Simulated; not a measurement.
Ti3Au: from a trial structure to a relaxed crystal

These are results of DFT PBE, scalar-relativistic, plane waves, PAW, not measurements.

The start puts Ti3Au on the BiF3 (D0_3) structure type (Fm-3m, No. 225), with Au in place of Bi, Ti in place of F, at a guessed volume.

Input of the last, converged step (default PAW datasets):

```yaml
crystal:
  lattice:
    - [0.0, 3.2176004557, 3.2176004557]
    - [3.2176004557, 0.0, 3.2176004557]
    - [3.2176004557, 3.2176004557, 0.0]
  atoms:
    - { symbol: Ti, position: [0.5, 0.5, 0.5] }
    - { symbol: Ti, position: [0.25, 0.25, 0.25] }
    - { symbol: Ti, position: [0.75, 0.75, 0.75] }
    - { symbol: Au, position: [0.0, 0.0, 0.0] }
basis:
  ecutwfc: 420
kpoints:
  mp_grid: { grid: [12, 12, 12] }
hamiltonian:
  xc: pbe
scf:
  occupations: { method: gaussian, width: 0.1 }
output:
  forces: true
  stress: true
  eigenvalues: true
relax:
  adjacent_minimum: "off"
  f_tol: 0.01
  max_steps: 80
  cell: { stress_tol: 0.05 }
```

Launched as:

```bash
dft run input.yaml --threads 1 --pin off --max-ram 2560MiB --backend cpu --events-out ev --progress --plain --runs-dir out
```

It took 37 s on 1 thread of Arm Neoverse V1, on a shared host, peak memory 0.43 GiB.

The program printed at the end:

```
SCF converged after 7 iterations
Free energy (F): -20648.920185 eV
Harris-Foulkes:  -20648.920185 eV  (|F-HF|=0.00e0)
Internal energy: -20648.885513 eV  (E = F + TS)
E sigma→0 (E₀):  -20648.902849 eV
Entropy (-TS):   -0.034672 eV (-8.668 meV/atom)
Fermi energy:    15.930910 eV
--- Per-component energies (eV) ---
  E_band       = -692.597087
  E_kinetic    = 1422.391033
  E_local      = -4282.470295  (includes V_loc(G=0)·N_el)
  E_nonlocal   = 95.577595
  E_hartree    = 1793.726689
  E_xc         = -522.412763
  E_vxc        = -643.839922  (∫ρ·V_xc dr)
  E_paw        = -12847.581379  (= ΣΔE_a)
  E_vpaw       = -871.710665  (= ΣTr[D̂ρ^β])
  E_aug_tail   = 0.001790  (compensation charges beyond the density's cutoff)
  E_ewald      = -6308.118182
  E_smearing   = -0.034672  (= −TS)
  E_closure    = 0.000000  (closes the sum)
  Σ components = -20648.920185   (vs F -20648.920185, Δ=0.00e0)
--- Forces (eV/Å), atoms counted from 1 ---
  atom   1  Ti     0.00000000     0.00000000     0.00000000
  atom   2  Ti     0.00000000     0.00000000     0.00000000
  atom   3  Ti     0.00000000     0.00000000     0.00000000
  atom   4  Au     0.00000000     0.00000000     0.00000000
  max |Σ_I F_I| component: 6.48e-17 eV/Å
--- Stress (GPa, compression-positive) ---
       -0.000857       0.000000       0.000000
        0.000000      -0.000857       0.000000
        0.000000       0.000000      -0.000857
  P = ⅓ Tr σ = -0.0009 GPa (-0.009 kbar)
--- Relaxed structure (3 steps of the walk, 2 accepted, 1 SCFs on fresh bases) ---
  F+E_penalty+E_count = -20648.92018488 eV   max|allowed force component| = 1.503e-16 eV/Å   (the final SCF, on the basis selected at the relaxed cell)
  cell:  # Å, volume = 66.6816 Å³
    - [0.000000, 3.218538, 3.218538]
    - [3.218538, 0.0, 3.218538]
    - [3.218538, 3.218538, 0.000000]
  atoms:
    - { symbol: Ti, position: [0.500000, 0.500000, 0.500000] }
    - { symbol: Ti, position: [0.250000, 0.250000, 0.250000] }
    - { symbol: Ti, position: [0.75, 0.75, 0.75] }
    - { symbol: Au, position: [0.000000, 0.000000, 0.000000] }
```

Absolute energies hang on the potentials; compare differences alone.

The result has space group Fm-3m (No. 225). Ti on Wyckoff site b (1 atom of the primitive cell) is coordinated by 8 Ti at 2.79 Å and 6 Au at 3.22 Å; Ti on Wyckoff site c (2 atoms of the primitive cell) has 4 Au at 2.79 Å, 4 Ti at 2.79 Å and 6 Ti at 3.22 Å; Au is coordinated by 8 Ti at 2.79 Å and 6 Ti at 3.22 Å.

Against the elements it lies at -0.14 eV/atom. The zero of energy is the elements' standard structures at the same level; no fitted shifts are applied.

For metals, differences of a few meV/atom aren't resolved. Spin–orbit coupling is left out.

A structure relaxed within its symmetry needn't be a true minimum.